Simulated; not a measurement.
# AgAu (P4/mmm): further runs, part 2 of 2

Earlier steps stand in the parts before.

## 3. Relaxation of cell and atoms, r2SCAN, target pressure 10 GPa, at which the enthalpy is minimised

Contents of input.yaml:

```yaml
crystal:
  lattice:
    - [2.918, 0.0, 0.0]
    - [0.0, 2.918, 0.0]
    - [0.0, 0.0, 4.18952]
  atoms:
    - { symbol: Ag, position: [0.0, 0.0, 0.0] }
    - { symbol: Au, position: [0.5, 0.5, 0.5] }
hamiltonian:
  xc: r2scan
  pseudopotentials: { kind: paw }
kpoints:
  mp_grid: { grid: [9, 9, 6] }
scf:
  occupations: { method: fermi_dirac, width: 0.05 }
output:
  forces: true
  stress: true
  eigenvalues: true
relax:
  f_tol: 0.01
  max_steps: 40
  cell: { stress_tol: 0.05, p_target: 10.0 }
```

Potentials or basis: built-in PAW.

Command:

```sh
dft run input.yaml --threads 2 --pin off --max-ram 5632MiB --backend cpu --events-out ev --progress --plain --runs-dir out
```

What it wrote:

```text
Warning: RAYON_NUM_THREADS=2 ignored (pool sized by the plan → 2); use --threads N
Engine: dft, x86_64-unknown-linux-gnu
Pseudopotentials: kind: paw
Pseudopotential: Ag, paw, valence charge 19, recommended cutoff 500 eV (meta_gga), Ag.paw
Pseudopotential: Au, paw, valence charge 19, recommended cutoff 500 eV (meta_gga), Au.paw
Functional definition: r2SCAN
  parameter k0 = 0.174
  parameter k1 = 0.065
  parameter a1 = 4.9479
  exchange = r2scan_x(k0 = k0, k1 = k1, a1 = a1)
  correlation = r2scan_c
Crystal: 2 atoms, lattice volume = 35.673 Å³
Basis set: ecut = 500 eV, 919 PW (Γ), exchange–correlation on 96×96×128 points (64 copies of the dense FFT grid, shifted against one another)
Bands: 23, of which v1, the nominal top of the filled ones, is band 19 counted from 1 (18 counted from 0)
Symmetry: 16 space group operations
Space group: P4/mmm (ITA 123), of the structure as read, at distance tolerance 3.3e-5 Å
k-points: 60 of 486
Non-local potential: Ag, projectors of the file, l = 0: 3, l = 1: 2, l = 2: 2, l = 3: 1
Non-local potential: Au, projectors of the file, l = 0: 3, l = 1: 2, l = 2: 2, l = 3: 1
PAW form: soft (Blöchl's): semilocal exchange-correlation on the pseudo side does not see the compensation charge
PAW frozen core: Ag, regenerated for the run's functional (the file was generated under x = pbe(κ = 0.804, μ = 0.2195149727645171), c = pbe(β = 0.06672455060314922))
[... 110 lines left out ...]
  E_aug_tail   = 0.000806  (compensation charges beyond the density's cutoff)
  E_vtau       = 39.916997  (kinetic-family band-sum trace: ∫τ·v_τ [+ j·A + Jᵃ·Aᵃ] dr)
  E_ewald      = -5922.961721
  E_core_change = -0.685634  (= ΣΔE_core)
  E_smearing   = -0.004130  (= −TS)
  E_closure    = 0.000000  (closes the sum)
  Σ components = -20767.564652   (vs F -20767.564652, Δ=0.00e0)
--- Forces (eV/Å), atoms counted from 1 ---
  atom   1  Ag     0.00000000     0.00000000     0.00000000
  atom   2  Au    -0.00000000     0.00000000     0.00000000
  max |Σ_I F_I| component: 2.68e-29 eV/Å
--- Stress (GPa, compression-positive) ---
        9.957276       0.000000       0.000000
        0.000000       9.957276       0.000000
        0.000000       0.000000       9.967465
  P = ⅓ Tr σ = 9.9607 GPa (99.607 kbar)
--- Band table (eV; the first three rows and the last of 60) ---
  k-point 0: bands = ["-87.7640", "-74.6415", "-38.6477", "-38.5523", "-38.5523", "-37.2452", "-37.2174", "-37.2174", "10.5185", "12.7053", "12.8466", "14.6744", "14.8917", "14.8917", "16.0702", "16.1630", "17.4655", "17.6352", "17.6352", "21.1766", "26.7542", "31.4236", "31.4236"]
  k-point 1: bands = ["-87.7640", "-74.6415", "-38.6459", "-38.5520", "-38.5520", "-37.2478", "-37.2177", "-37.2177", "10.8114", "12.8463", "12.9514", "14.5355", "15.0232", "15.0232", "15.9205", "16.2031", "17.3929", "17.3929", "17.4172", "19.5558", "28.8653", "32.0225", "32.0225"]
  k-point 2: bands = ["-87.7640", "-74.6415", "-38.6422", "-38.5514", "-38.5514", "-37.2530", "-37.2184", "-37.2184", "11.5662", "13.2032", "13.2434", "14.1759", "15.3932", "15.3932", "15.5962", "16.2945", "16.8136", "16.8136", "17.1697", "17.3095", "32.7001", "33.6382", "33.6382"]
  k-point 59: bands = ["-87.7518", "-74.6251", "-38.6953", "-38.6948", "-38.6123", "-37.3221", "-37.3219", "-37.2344", "13.5854", "13.7585", "14.3710", "14.4236", "14.4460", "14.4763", "15.9296", "16.3993", "16.9960", "18.1753", "23.9984", "25.5771", "26.3853", "27.3769", "27.5035"]
--- Relaxed structure (6 steps of the walk, 6 accepted, 1 SCFs on fresh bases) ---
  F+E_penalty+E_count = -20767.56465189 eV   max|allowed force component| = 1.341e-29 eV/Å   (the final SCF, on the basis selected at the relaxed cell)
  cell:  # Å, volume = 32.5757 Å³
    - [2.8212803820021324, 7.468938489942142e-35, 0.0]
    - [7.468938489942142e-35, 2.8212803820021324, 0.0]
    - [0.0, 0.0, 4.092621117802054]
  atoms:
    - { symbol: Ag, position: [-2.640068463861872e-34, 3.042266393903329e-35, 0.0] }
    - { symbol: Au, position: [0.49999999999999994, 0.49999999999999994, 0.49999999999999994] }
```

Wall time 14 s (2 threads of Intel Xeon Platinum 8488C (Sapphire Rapids), shared host); peak memory 0.52 GiB.

What came out:

```
Free energy                                            : -20767.5647 eV
Relaxed volume                                         : 16.29 Å³/atom
Relaxed cell                                           : a = 2.821 Å, b = 2.821 Å, c = 4.093 Å, α = 90.00°, β = 90.00°, γ = 90.00°
Space group after relaxing (to 0.05 Å)                 : P4/mmm (No. 123)
Energy change on relaxing (the enthalpy is what falls) : +26.0 meV/atom
Ionic steps                                            : 7
Pressure after relaxing                                : 10.0 GPa
Band gap on the k mesh                                 : none (metal or under the smearing width)
```

The path:
```csv
step,energy change (eV),largest force (eV/Å),volume (Å³)
1,0.0000,0.0000,35.67
2,0.2196,0.0000,30.83
3,0.0311,0.0000,32.93
4,0.0505,0.0000,32.58
5,0.0510,0.0000,32.57
6,0.0508,0.0000,32.58
7,0.0521,0.0000,32.58
```

Final structure:
```
Ag Au
1.0
     2.82128    0.00000    0.00000
     0.00000    2.82128    0.00000
     0.00000    0.00000    4.09262
Ag Au
1 1
Cartesian
  0.0000 0.0000 0.0000
  1.4106 1.4106 2.0463
```

Levels at points of the mesh, in eV from the Fermi level:
```csv
k point,band 15,band 16,band 17,band 18,band 19,band 20,band 21,band 22,band 23
"(0.00, 0.00, 0.00)",-4.08,-3.98,-2.68,-2.51,-2.51,1.03,6.61,11.28,11.28
"(0.00, 0.00, -0.50)",-4.38,-4.38,-3.81,-3.81,-3.80,-2.90,15.33,15.33,15.47
```

Caveat: the plane-wave basis is chosen anew once the cell has moved, so the energies of steps on either side of that aren't comparable; the PAW data sets come from PBE, with cores solved anew for the run's functional, which leaves a small shift of forces and pressure. The run has no spin-orbit coupling, so splittings on Au are missing.

## 4. Relaxation of cell and atoms, r2SCAN, target pressure 20 GPa, at which the enthalpy is minimised

Changes to input.yaml since step 3:

```diff
@@ -22,2 +22,2 @@
   max_steps: 40
-  cell: { stress_tol: 0.05, p_target: 10.0 }
+  cell: { stress_tol: 0.05, p_target: 20.0 }
```

Command:

```sh
dft run input.yaml --threads 2 --pin off --max-ram 5632MiB --backend cpu --events-out ev --progress --plain --runs-dir out
```

It took 15 s on 2 threads of Intel Xeon Platinum 8488C (Sapphire Rapids), shared host; peak memory 0.52 GiB.

It converged, with:

```yaml
Free_energy: -20767.4236 eV
Relaxed_volume: 15.52 Å³/atom
Relaxed_cell: a = 2.778 Å, b = 2.778 Å, c = 4.023 Å, α = 90.00°, β = 90.00°, γ = 90.00°
Space_group_after_relaxing_to_0.05_Å: P4/mmm (No. 123)
Energy_change_on_relaxing_the_enthalpy_is_what_falls: +96.6 meV/atom
Ionic_steps: 8
Pressure_after_relaxing: 20.0 GPa
Band_gap_on_the_k_mesh: none (metal or under the smearing width)
```

Step by step:
```tsv
step	energy change (eV)	largest force (eV/Å)	volume (Å³)
1	0.0000	0.0000	35.67
2	0.2274	0.0000	30.77
3	0.1803	0.0000	31.13
4	0.1898	0.0000	31.05
5	0.1903	0.0000	31.05
6	0.1921	0.0000	31.05
7	0.1932	0.0000	31.04
8	0.1932	0.0000	31.04
```

Final structure:
```
CELL_PARAMETERS angstrom
2.77781 0.00000 0.00000
0.00000 2.77781 0.00000
0.00000 0.00000 4.02291
ATOMIC_POSITIONS crystal
Ag 0.00000 0.00000 0.00000
Au 0.50000 0.50000 0.50000
```

Levels at points of the mesh, in eV from the Fermi level:
| k point | band 16 | band 17 | band 18 | band 19 | band 20 | band 21 | band 22 | band 23 |
| --- | --- | --- | --- | --- | --- | --- | --- | --- |
| (0.00, 0.00, 0.00) | -4.11 | -2.73 | -2.52 | -2.52 | 0.93 | 7.06 | 11.46 | 11.46 |
| (0.00, 0.00, -0.50) | -4.54 | -3.97 | -3.97 | -3.90 | -2.98 | 15.73 | 15.73 | 15.75 |

Caveat: the plane-wave basis is chosen anew once the cell has moved, so the energies of steps on either side of that aren't comparable; the PAW data sets come from PBE, with cores solved anew for the run's functional, which leaves a small shift of forces and pressure. Spin-orbit coupling is left out, which matters for the levels of Au.

## 5. Relaxation of cell and atoms, r2SCAN, target pressure 30 GPa, at which the enthalpy is minimised

Changes to input.yaml since step 4:

```diff
@@ -22,2 +22,2 @@
   max_steps: 40
-  cell: { stress_tol: 0.05, p_target: 20.0 }
+  cell: { stress_tol: 0.05, p_target: 30.0 }
```

Command:

```sh
dft run input.yaml --threads 2 --pin off --max-ram 5632MiB --backend cpu --events-out ev --progress --plain --runs-dir out
```

It took 17 s on 2 threads of Intel Xeon Platinum 8488C (Sapphire Rapids), shared host; peak memory 0.51 GiB.

Results (log left out):

| Quantity | Value |
| --- | --- |
| Free energy | -20767.2409 eV |
| Relaxed volume | 14.93 Å³/atom |
| Relaxed cell | a = 2.744 Å, b = 2.744 Å, c = 3.967 Å, α = 90.00°, β = 90.00°, γ = 90.00° |
| Space group after relaxing (to 0.05 Å) | P4/mmm (No. 123) |
| Energy change on relaxing (the enthalpy is what falls) | +187.9 meV/atom |
| Ionic steps | 9 |
| Pressure after relaxing | 30.0 GPa |
| Band gap on the k mesh | none (metal or under the smearing width) |

Step by step:
| step | energy change (eV) | largest force (eV/Å) | volume (Å³) |
| --- | --- | --- | --- |
| 1 | 0.0000 | 0.0000 | 35.67 |
| 2 | 0.2301 | 0.0000 | 30.75 |
| 3 | 0.4409 | 0.0000 | 29.52 |
| 4 | 0.3721 | 0.0000 | 29.87 |
| 5 | 0.3724 | 0.0000 | 29.87 |
| 6 | 0.3724 | 0.0000 | 29.87 |
| 7 | 0.3745 | 0.0000 | 29.87 |
| 8 | 0.3758 | 0.0000 | 29.86 |
| 9 | 0.3758 | 0.0000 | 29.86 |

Final structure:
```cif
data_structure
_symmetry_space_group_name_H-M 'P 1'
_symmetry_Int_Tables_number 1
_cell_length_a 2.7436
_cell_length_b 2.7436
_cell_length_c 3.9670
_cell_angle_alpha 90.000
_cell_angle_beta 90.000
_cell_angle_gamma 90.000
_cell_volume 29.86
loop_
_atom_site_label
_atom_site_type_symbol
_atom_site_fract_x
_atom_site_fract_y
_atom_site_fract_z
_atom_site_occupancy
Ag1 Ag 0.00000 0.00000 0.00000 1
Au1 Au 0.50000 0.50000 0.50000 1
```

Levels at points of the mesh, in eV from the Fermi level:
| k point | band 16 | band 17 | band 18 | band 19 | band 20 | band 21 | band 22 | band 23 |
| --- | --- | --- | --- | --- | --- | --- | --- | --- |
| (0.00, 0.00, 0.00) | -4.22 | -2.76 | -2.53 | -2.53 | 0.87 | 7.45 | 11.60 | 11.60 |
| (0.00, 0.00, -0.50) | -4.67 | -4.11 | -4.11 | -3.98 | -3.04 | 15.96 | 16.05 | 16.05 |

Caveat: the volume moved by over 15 %; the plane-wave basis is chosen anew once the cell has moved, so the energies of steps on either side of that aren't comparable; the PAW data sets come from PBE, with cores solved anew for the run's functional, which leaves a small shift of forces and pressure. The run has no spin-orbit coupling, so splittings on Au are missing.

## 6. Overview

```tsv
cell	target pressure (GPa)	gap on the mesh (eV)	pressure (GPa)
relaxed to 5 GPa	5	none	5.0
relaxed to 10 GPa	10	none	10.0
relaxed to 20 GPa	20	none	20.0
relaxed to 30 GPa	30	none	30.0
```

Alike in all rows: task relaxation of cell and atoms; level r2SCAN; potentials or basis built-in PAW; no spin polarisation; k mesh 9 × 9 × 6; cutoff (eV) 500; smearing fermi-dirac 0.05 eV.

Caveats: the plane-wave basis is chosen anew once the cell has moved, so the energies of steps on either side of that aren't comparable; the PAW data sets come from PBE, with cores solved anew for the run's functional, which leaves a small shift of forces and pressure; the volume moved by over 15 % (some runs).

Total energies depend on the potentials used, so only differences within one code and one set of settings carry meaning.
